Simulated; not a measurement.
## Ti2GeS: a bulk modulus from differences

It was reached by relaxing an invented guess, and it needn't be the stable form of this composition.

All numbers below come from an electronic-structure code, DFT PBE, scalar-relativistic, plane waves, PAW. Settings of the last relaxation (8-atom cell): 420 eV, 12×12×4 k points, Gaussian smearing of 0.10 eV, no spin polarisation.

```cif
data_structure
_symmetry_space_group_name_H-M 'P 1'
_symmetry_Int_Tables_number 1
_cell_length_a 3.5069
_cell_length_b 3.5069
_cell_length_c 12.1377
_cell_angle_alpha 90.000
_cell_angle_beta 90.000
_cell_angle_gamma 120.000
_cell_volume 129.27
loop_
_atom_site_label
_atom_site_type_symbol
_atom_site_fract_x
_atom_site_fract_y
_atom_site_fract_z
_atom_site_occupancy
Ti1 Ti 0.33333 0.66667 0.10822 1
Ti2 Ti 0.66667 0.33333 0.60822 1
Ti3 Ti 0.66667 0.33333 0.89178 1
Ti4 Ti 0.33333 0.66667 0.39178 1
Ge1 Ge 0.33333 0.66667 0.75000 1
Ge2 Ge 0.66667 0.33333 0.25000 1
S1 S 0.00000 0.00000 0.50000 1
S2 S 0.00000 0.00000 0.00000 1
```

The cell was set to several volumes, with shape and atoms relaxed at each where symmetry leaves them free. Pressure is positive in compression, and energies count from the lowest row. No row has a gap on its mesh.

| row | V (Å³/atom) | P (GPa) | ΔE (meV/atom) |
| --- | --- | --- | --- |
| 1 | 14.220 | 20.64 | 111.7 |
| 2 | 14.705 | 14.19 | 59.3 |
| 3 | 15.189 | ? | ? |
| 4 | 15.674 | 4.00 | 5.9 |
| 5 | 16.159 | 0.00 | 0.0 |
| 6 | 16.644 | -3.41 | 5.3 |
| 7 | 17.128 | -6.32 | 20.2 |
| 8 | 17.775 | -9.54 | 52.4 |

Question: Find B = −V·ΔP/ΔV from rows 4 and 6 and from rows 1 and 2, and from the two its slope B′ and its value B0 at zero pressure.

Answer: Rows 4 and 6 give −(15.674 + 16.644)/2 × (-3.41 − (4.00))/(16.644 − 15.674) = 123.4 GPa at a mean pressure of 0.29 GPa. Rows 1 and 2 give −(14.220 + 14.705)/2 × (14.19 − (20.64))/(14.705 − 14.220) = 192.3 GPa at a mean pressure of 17.41 GPa. So B′ = (192.3 − 123.4)/(17.41 − (0.29)) = 4.02 and B0 = 123.4 − 4.02 × (0.29) = 122.2 GPa. A third-order Birch–Murnaghan fit to all the energies gives B0 = 122.9 GPa and B′ = 4.3.

Question: Estimate the pressure and energy of row 3.

Answer: From row 5, V0 = 16.159 × (1 + (0.00)/122.2) = 16.159 Å³/atom. Murnaghan's form P = (B0/B′)·[(V0/V)^B′ − 1] gives (122.2/4.02) × [(16.159/15.189)^4.02 − 1] = 8.59 GPa; the computed pressure is 8.69 GPa, so the estimate is off by -0.10 GPa. The work of compression from row 4, with the mean of the two pressures, gives ΔE = 5.9 + (8.59 + 4.00)/2 × (15.674 − 15.189)/160.2 × 1000 = 25.0 meV/atom (1 eV/Å³ = 160.2 GPa); the computed value is 24.9 meV/atom.

All volumes keep the k mesh of the relaxed cell. A later test with randomly moved atoms came back to the same energy, though modes that don't fit the test's cell weren't probed.

Wall time of the runs with 8 atoms in the input, where recorded: PBE cell relaxation (2 runs), 26 to 54 s each; PBE fixed-volume relaxation (7 runs), 36 to 46 s each. They ran on one thread of Intel Xeon 6975P-C (Granite Rapids). Launch command: `dft run input.yaml --threads 1 --pin off --max-ram 2560MiB --backend cpu --events-out ev --progress --plain --runs-dir out`. The times give a sense of scale, and aren't a controlled comparison. The hosts were shared with other jobs. The program was a development build.
